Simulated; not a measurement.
input.yaml

```yaml
crystal:
  lattice:
    - [3.7781929599, 0.0, 0.0]
    - [-1.8890964799, 3.2720110836, 0.0]
    - [0.0, 0.0, 6.1356257621]
  atoms:
    - { symbol: Tm, position: [0.3333333333, 0.6666666667, 0.25], spin: 1.104 }
    - { symbol: Tm, position: [0.6666666667, 0.3333333333, 0.75], spin: 1.104 }
hamiltonian:
  xc: rpbe
  pseudopotentials:
    kind: paw
    paw:
      Tm: "pseudopotentials/Tm.paw"
basis:
  ecutwfc: 420
  fft_grid_basis: typed
kpoints:
  mp_grid: { grid: [13, 13, 7], shift: [0, 0, 0] }
magnetization:
  spin_polarized: true
scf:
  occupations: { method: fermi_dirac, width: 0.05 }
```

Terminal output

```
Warning: where this run starts from atoms, the 4f shell of Tm (site 0, from 0) starts with a moment of 1.50 μB, by Hund's first rule and in the place of the 1.10 μB that the deck gives it, the electrons of either spin spread evenly over its orbitals. The first iterations hold it so, then one of them chooses the order of the orbitals in the run's own bands; that SCF has its whole band count from the start. From atoms the spins of two such shells start parallel, and a state with them opposed can lie lower; the other sense is tried behind the close alone, where the run goes by scf.lower_state_search: standard or full and nothing bars that. To start from spheres of the given moment, with no order chosen, type scf.initial_density.shell_occupations: []
Warning: where this run starts from atoms, the 4f shell of Tm (site 1, from 0) starts with a moment of 1.50 μB, by Hund's first rule and in the place of the 1.10 μB that the deck gives it, the electrons of either spin spread evenly over its orbitals. The first iterations hold it so, then one of them chooses the order of the orbitals in the run's own bands; that SCF has its whole band count from the start. From atoms the spins of two such shells start parallel, and a state with them opposed can lie lower; the other sense is tried behind the close alone, where the run goes by scf.lower_state_search: standard or full and nothing bars that. To start from spheres of the given moment, with no order chosen, type scf.initial_density.shell_occupations: []
band count auto-derived: 30 (N_el = 46.0; filled up to band 23; 29 by the electrons, moments and atoms)
Engine: dft, x86_64-unknown-linux-gnu
Pseudopotentials: kind: paw
Pseudopotential: Tm, paw, valence charge 23, recommended cutoff 420 eV (normal) 
Functional definition: RPBE
  parameter kappa = 0.804
  parameter beta = 0.06672455060314922
  exchange = rpbe_x(kappa = kappa, mu = beta*pi^2/3)
  correlation = pbe_c(beta = beta)
Crystal: 2 atoms, lattice volume = 75.850 Å³
Basis set: ecut = 420 eV, 1473 PW (Γ)
Bands: 30, of which v1, the nominal top of the filled ones, is band 23 counted from 1 (22 counted from 0)
Symmetry: 24 space group operations
Space group: P63/mmc (ITA 194), of the structure as read, at distance tolerance 4.2e-5 Å
Magnetic group: BNS 194.263 (UNI 1493), of the structure as read, at distance tolerance 4.2e-5 Å
k-points: 84 of 1183
Non-local potential: Tm, projectors of the file, l = 0: 3, l = 1: 2, l = 2: 2, l = 3: 3
PAW form: soft (Blöchl's): semilocal exchange-correlation on the pseudo side does not see the compensation charge
PAW frozen core: Tm, regenerated for the run's functional, and the local potential with it (the file was generated under x = pbe(κ = 0.804, μ = 0.2195149727645171), c = pbe(β = 0.06672455060314922))
PAW one-centre angular grid: Tm, 590 points (default); XC on 64 Gauss nodes
Initial density: superposition of atomic densities (chi_scale 0.1, normalization cell)
Initial wavefunctions: pseudopotential atomic-orbital guess
Functional: x = rpbe, c = pbe(β = 0.06672455060314922)
SCF iter   1: F=—  HF=-25847.129145 eV  |F-HF|=—  |Δ(HF+E_count)|=         —  Δρ=1.25e-2 (↑1.25e-2 ↓8.07e-3)  dr2=9.82e-2  dr2_m=5.99e-2  M=2.648 μB ∫|m|=2.814 μB  β_m=0.30  ethr=3.10e-3  ⟨swp⟩=5.5  Hψ=20446  notcnv=0  defer=2
spin=Collinear: Kerker preconditioning applied to the charge; magnetization (m = ρ↑ − ρ↓) channel mixes plain (no charge-response kernel on spin).
SCF iter   2: F=—  HF=-25847.237490 eV  |F-HF|=—  |Δ(HF+E_count)|=   1.08e-1  Δρ=8.86e-3 (↑8.83e-3 ↓8.86e-3)  dr2=5.55e-2  dr2_m=4.51e-2  M=2.574 μB ∫|m|=2.805 μB  β_m=0.61  ethr=2.13e-4  ⟨swp⟩=3.0  Hψ=11457  notcnv=0  defer=73
SCF iter   3: F=—  HF=-25847.052508 eV  |F-HF|=—  |Δ(HF+E_count)|=   1.85e-1  Δρ=5.20e-3 (↑3.78e-3 ↓5.20e-3)  dr2=6.85e-3  dr2_m=1.27e-2  M=2.331 μB ∫|m|=2.794 μB  β_m=0.73  ethr=1.21e-4  ⟨swp⟩=3.4  Hψ=11920  notcnv=0  defer=78
...
SCF iter  12: F=—  HF=-25847.054143 eV  |F-HF|=—  |Δ(HF+E_count)|=   9.94e-6  Δρ=3.52e-5 (↑3.52e-5 ↓2.92e-5)  dr2=1.46e-6  dr2_m=3.60e-7  M=2.017 μB ∫|m|=2.926 μB  β_m=0.98  ethr=5.99e-8  ⟨swp⟩=2.0  Hψ=35014  notcnv=0  defer=132
SCF iter  13: F=—  HF=-25847.054149 eV  |F-HF|=—  |Δ(HF+E_count)|=   5.60e-6  Δρ=2.75e-5 (↑2.75e-5 ↓1.80e-5)  dr2=1.50e-7  dr2_m=3.20e-7  M=2.013 μB ∫|m|=2.928 μB  β_m=0.99  ethr=3.17e-9  ⟨swp⟩=3.4  Hψ=50110  notcnv=0  defer=132
SCF iter  14: F=—  HF=-25847.054151 eV  |F-HF|=—  |Δ(HF+E_count)|=   1.70e-6  Δρ=1.14e-5 (↑5.01e-6 ↓1.14e-5)  dr2=6.03e-8  dr2_m=3.48e-8  M=2.012 μB ∫|m|=2.929 μB  β_m=0.99  ethr=3.26e-10  ⟨swp⟩=3.4  Hψ=48216  notcnv=0  defer=132
SCF iter  15: F=—  HF=-25847.054151 eV  |F-HF|=—  |Δ(HF+E_count)|=   4.09e-7  Δρ=3.90e-6 (↑2.83e-6 ↓3.90e-6)  dr2=2.58e-8  dr2_m=3.30e-9  M=2.011 μB ∫|m|=2.930 μB  β_m=1.00  ethr=1.31e-10  ⟨swp⟩=3.1  Hψ=48459  notcnv=0  defer=132
SCF iter  16: F=—  HF=-25847.054151 eV  |F-HF|=—  |Δ(HF+E_count)|=   1.09e-8  Δρ=2.70e-6 (↑1.48e-6 ↓2.70e-6)  dr2=5.24e-9  dr2_m=1.38e-9  M=2.011 μB ∫|m|=2.931 μB  β_m=1.00  ethr=5.62e-11  ⟨swp⟩=2.8  Hψ=41963  notcnv=0  defer=132
SCF iter  17: F=—  HF=-25847.054151 eV  |F-HF|=—  |Δ(HF+E_count)|=   3.47e-8  Δρ=1.23e-6 (↑6.15e-7 ↓1.23e-6)  dr2=1.27e-9  dr2_m=2.56e-10  M=2.011 μB ∫|m|=2.931 μB  β_m=1.00  ethr=1.14e-11  ⟨swp⟩=3.2  Hψ=48120  notcnv=0  defer=132
SCF iter  18: F=-25847.054151 eV  HF=-25847.054151 eV  |F-HF|=1.98e-9  |Δ(HF+E_count)|=   5.73e-9  Δρ=2.33e-6 (↑5.66e-7 ↓2.33e-6)  dr2=2.67e-9  dr2_m=8.81e-10  M=2.011 μB ∫|m|=2.931 μB  ethr=2.75e-12  ⟨swp⟩=4.1  Hψ=82752  notcnv=0
SCF 2 converged in 18 iterations: F = -25847.054151 eV  dr2 = 2.67e-9
SCF converged after 18 iterations
Magnetization: 2.0108 μB (24.0054 up, 21.9946 down)
Absolute magnetization: 2.9227 μB (∫|ρ↑−ρ↓|, with the PAW one-centre terms)
Spin contamination: 0.3675 ħ² per cell (⟨S²⟩ above its minimum at these occupations)
Per-site moments (μB) at R_I (Å): [(1.1333030837148625, 1.552761078443328), (1.133303083714863, 1.552761078443328)]
Free energy (F): -25847.054151 eV
Harris-Foulkes:  -25847.054151 eV  (|F-HF|=1.98e-9)
Internal energy: -25846.881149 eV  (E = F + TS)
E sigma→0 (E₀):  -25846.967650 eV
Entropy (-TS):   -0.173002 eV (-86.501 meV/atom)
Fermi energy:    9.775187 eV
--- Per-component energies (eV) ---
  E_band       = -65.396402
  E_kinetic    = 698.908339
  E_local      = -12948.558624  (includes V_loc(G=0)·N_el)
  E_nonlocal   = 2999.350327
  E_hartree    = 5446.390433
  E_xc         = -330.187392
  E_vxc        = -386.844758  (∫ρ·V_xc dr)
  E_paw        = -15164.353076  (= ΣΔE_a)
  E_vpaw       = -1321.039761  (= ΣTr[D̂ρ^β])
  E_aug_tail   = -0.000007  (compensation charges beyond the density's cutoff)
  E_ewald      = -6548.135529
  E_core_change = -0.295620  (= ΣΔE_core)
  E_smearing   = -0.173002  (= −TS)
  E_closure    = 0.000000  (closes the sum)
  Σ components = -25847.054151   (vs F -25847.054151, Δ=0.00e0)
--- Band table (eV; the first three rows and the last of 644) ---
  k-point 0 ↑: bands = ["-40.8243", "-40.8092", "-14.2195", "-13.9803", "-13.9789", "-13.9380", "-13.9375", "-13.9178", "4.9754", "8.1322", "8.1969", "8.2226", "8.2241", "8.2328", "8.2380", "8.2733", "8.6059", "8.6099", "8.6520", "8.6535", "8.6784", "8.6848", "8.6920", "8.6959", "10.2192", "12.4753", "12.4819", "12.5315", "13.0328", "13.0419"]
  k-point 1 ↑: bands = ["-40.8236", "-40.8099", "-14.2051", "-13.9782", "-13.9768", "-13.9409", "-13.9401", "-13.9320", "5.0891", "7.9032", "8.1947", "8.2022", "8.2239", "8.2289", "8.2383", "8.2723", "8.5999", "8.6102", "8.6533", "8.6573", "8.6792", "8.6816", "8.6934", "8.6984", "10.3555", "12.4016", "12.4284", "12.4350", "12.9406", "12.9492"]
  k-point 2 ↑: bands = ["-40.8215", "-40.8120", "-14.1646", "-13.9774", "-13.9723", "-13.9710", "-13.9460", "-13.9444", "5.4210", "7.3058", "8.1913", "8.1945", "8.2234", "8.2379", "8.2389", "8.2671", "8.5943", "8.6075", "8.6568", "8.6661", "8.6743", "8.6836", "8.6954", "8.7010", "10.6804", "12.0544", "12.3722", "12.3787", "12.7338", "12.7416"]
  k-point 321 ↓: bands = ["-40.2867", "-40.2856", "-13.8947", "-13.8816", "-13.7018", "-13.6832", "-13.6682", "-13.6503", "8.3385", "8.5414", "9.1915", "9.2012", "9.2097", "9.2154", "9.2344", "9.2713", "9.2847", "9.2904", "9.6469", "9.6681", "9.7465", "9.7814", "9.7943", "9.7998", "10.0987", "10.1657", "11.1224", "11.3603", "13.0652", "13.6719"]
```

With an open f shell the SCF can settle in more than one state.

Cost: the run behind this (2 atoms in its input) needed 61 s (wall time) on 4 threads (processor not recorded). The program was a development build.
